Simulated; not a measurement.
Input

```yaml
crystal:
  lattice:
    - [1.8241998634, 1.0532022822, 3.4576431359]
    - [-1.8241998634, 1.0532022822, 3.4576431359]
    - [0.0, -2.1064045644, 3.4576431359]
  atoms:
    - { symbol: As, position: [0.7737100447, 0.7737100447, 0.7737100447] }
    - { symbol: As, position: [0.2262899553, 0.2262899553, 0.2262899553] }
hamiltonian:
  xc: pbe
  pseudopotentials:
    kind: paw
    paw:
      As: "pseudopotentials/As.paw"
basis:
  ecutwfc: 420
  fft_grid_basis: typed
kpoints:
  mp_grid: { grid: [16, 16, 16], shift: [0, 0, 0] }
magnetization:
  spin_polarized: false
scf:
  occupations: { method: fermi_dirac, width: 0.1 }
output:
  stress: true
```

Output

```
Engine: dft, x86_64-unknown-linux-gnu
Pseudopotentials: kind: paw
Pseudopotential: As, paw, valence charge 15, recommended cutoff 420 eV (normal) 
Functional definition: PBE
  parameter kappa = 0.804
  parameter beta = 0.06672455060314922
  exchange = pbe_x(kappa = kappa, mu = beta*pi^2/3)
  correlation = pbe_c(beta = beta)
Crystal: 2 atoms, lattice volume = 39.858 Å³
Basis set: ecut = 420 eV, 761 PW (Γ)
Bands: 19, of which v1, the nominal top of the filled ones, is band 15 counted from 1 (14 counted from 0)
Symmetry: 12 space group operations
Space group: R-3m (ITA 166), of the structure as read, at distance tolerance 3.4e-5 Å
k-points: 417 of 4096
Non-local potential: As, projectors of the file, l = 0: 2, l = 1: 2, l = 2: 3, l = 3: 1
PAW form: soft (Blöchl's): semilocal exchange-correlation on the pseudo side does not see the compensation charge
PAW one-centre angular grid: As, 590 points (default); XC on 64 Gauss nodes
Initial density: superposition of atomic densities (neutral atoms: chi_scale 0, normalization atom), corrected by the library's trained network
Initial wavefunctions: pseudopotential atomic-orbital guess
Functional: x = pbe(κ = 0.804, μ = 0.2195149727645171), c = pbe(β = 0.06672455060314922)
SCF iter   1: F=—  HF=-9712.102060 eV  |F-HF|=—  |Δ(HF+E_count)|=         —  Δρ=1.68e-3  dr2=9.65e-4  ethr=1.77e-3  ⟨swp⟩=5.3  Hψ=37595  notcnv=0
SCF iter   2: F=—  HF=-9712.101781 eV  |F-HF|=—  |Δ(HF+E_count)|=   2.79e-4  Δρ=1.02e-3  dr2=3.43e-4  ethr=3.22e-6  ⟨swp⟩=2.2  Hψ=17553  notcnv=0
SCF iter   3: F=—  HF=-9712.101873 eV  |F-HF|=—  |Δ(HF+E_count)|=   9.14e-5  Δρ=2.90e-4  dr2=4.27e-5  ethr=1.14e-6  ⟨swp⟩=2.0  Hψ=14194  notcnv=0
SCF iter   4: F=—  HF=-9712.101853 eV  |F-HF|=—  |Δ(HF+E_count)|=   1.97e-5  Δρ=1.29e-4  dr2=7.40e-6  ethr=1.42e-7  ⟨swp⟩=2.0  Hψ=14194  notcnv=0
SCF iter   5: F=—  HF=-9712.101853 eV  |F-HF|=—  |Δ(HF+E_count)|=   3.61e-7  Δρ=3.91e-5  dr2=6.69e-7  ethr=2.47e-8  ⟨swp⟩=2.0  Hψ=14189  notcnv=0
SCF iter   6: F=—  HF=-9712.101852 eV  |F-HF|=—  |Δ(HF+E_count)|=   6.01e-7  Δρ=1.48e-5  dr2=1.12e-7  ethr=2.23e-9  ⟨swp⟩=2.0  Hψ=14195  notcnv=0
SCF iter   7: F=-9712.101852 eV  HF=-9712.101852 eV  |F-HF|=4.47e-10  |Δ(HF+E_count)|=   6.58e-8  Δρ=3.54e-6  dr2=7.92e-9  ethr=3.33e-10  ⟨swp⟩=4.0  Hψ=28218  notcnv=0
SCF 1 converged in 7 iterations: F = -9712.101852 eV  dr2 = 7.92e-9
SCF converged after 7 iterations
Free energy (F): -9712.101852 eV
Harris-Foulkes:  -9712.101852 eV  (|F-HF|=4.47e-10)
Internal energy: -9712.090779 eV  (E = F + TS)
E sigma→0 (E₀):  -9712.096316 eV
Entropy (-TS):   -0.011073 eV (-5.537 meV/atom)
Fermi energy:    12.232232 eV
--- Per-component energies (eV) ---
  E_band       = -433.110201
  E_kinetic    = 208.142985
  E_local      = -3212.161344  (includes V_loc(G=0)·N_el)
  E_nonlocal   = -1341.229138
  E_hartree    = 1803.295091
  E_xc         = -160.000710
  E_vxc        = -160.496999  (∫ρ·V_xc dr)
  E_paw        = -3669.208441  (= ΣΔE_a)
  E_vpaw       = 466.042691  (= ΣTr[D̂ρ^β])
  E_aug_tail   = 0.000013  (compensation charges beyond the density's cutoff)
  E_ewald      = -3340.929235
  E_smearing   = -0.011073  (= −TS)
  E_closure    = 0.000000  (closes the sum)
  Σ components = -9712.101852   (vs F -9712.101852, Δ=0.00e0)
--- Stress (GPa, compression-positive) ---
       12.493095      -0.000000       0.000000
        0.000000      12.493095      -0.000000
        0.000000      -0.000000       9.153377
  P = ⅓ Tr σ = 11.3799 GPa (113.799 kbar)
```

Timing: the PBE equation of state behind this (2 atoms in its input) took 20 s of wall time on one thread (processor not recorded). The program was a development build.
